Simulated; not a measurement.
This MgSe structure is the end of a relaxation. The cell was found from a proposed guess, not taken from experiment.

The calculation used an electronic-structure code, DFT PBE, scalar-relativistic, plane waves, PAW. Cutoff 420 eV, Γ-centred mesh, Gaussian smearing, no spin polarisation.

```cif
data_structure
_symmetry_space_group_name_H-M 'P 1'
_symmetry_Int_Tables_number 1
_cell_length_a 3.8752
_cell_length_b 3.8752
_cell_length_c 6.4508
_cell_angle_alpha 90.000
_cell_angle_beta 90.000
_cell_angle_gamma 120.000
_cell_volume 83.89
loop_
_atom_site_label
_atom_site_type_symbol
_atom_site_fract_x
_atom_site_fract_y
_atom_site_fract_z
_atom_site_occupancy
Mg1 Mg 0.00000 0.00000 0.00000 1
Mg2 Mg 0.00000 0.00000 0.50000 1
Se1 Se 0.33333 0.66667 0.25000 1
Se2 Se 0.66667 0.33333 0.75000 1
```

The zero of energy is the elements' standard structures at the same level; no fitted shifts are applied.

Problem. What space group does it have?

Solution. P6_3/mmc (No. 194), the nickel arsenide type. Conventional cell: a = 3.875 Å, c = 6.451 Å. Mg has 6 Se at 2.76 Å and 2 Mg at 3.23 Å; Se is surrounded by 6 Mg at 2.76 Å.

Problem. What is its formation energy per atom?

Solution. −1.235 eV/atom.

Problem. Is it a metal?

Solution. No, the gap on the 12×12×4 mesh is 2.25 eV.

The last run used a 12×12×4 mesh (in the run's order of axes) for its 4-atom cell and Gaussian smearing of 0.02 eV. Kohn–Sham gaps at this level usually fall short of measured ones. The reference form of Se is held partly by dispersion forces, which this level lacks. Symmetry constrained the relaxation, so the result can be a saddle point. Another cell of the same search, in P6_3mc, lies 26 meV/atom lower, so this cell isn't the stable form at this level.

Time and hardware: 3 of the runs behind this (PBE cell relaxation; inputs of 4 atoms) took 1.8 to 9.9 s of wall time each, on one thread of AMD EPYC 9R45 (Zen 5). Launch command: `dft run input.yaml --threads 1 --pin off --max-ram 2560MiB --backend cpu --events-out ev --progress --plain --runs-dir out`. The hosts were shared, so the times are rough. The program was a development build.
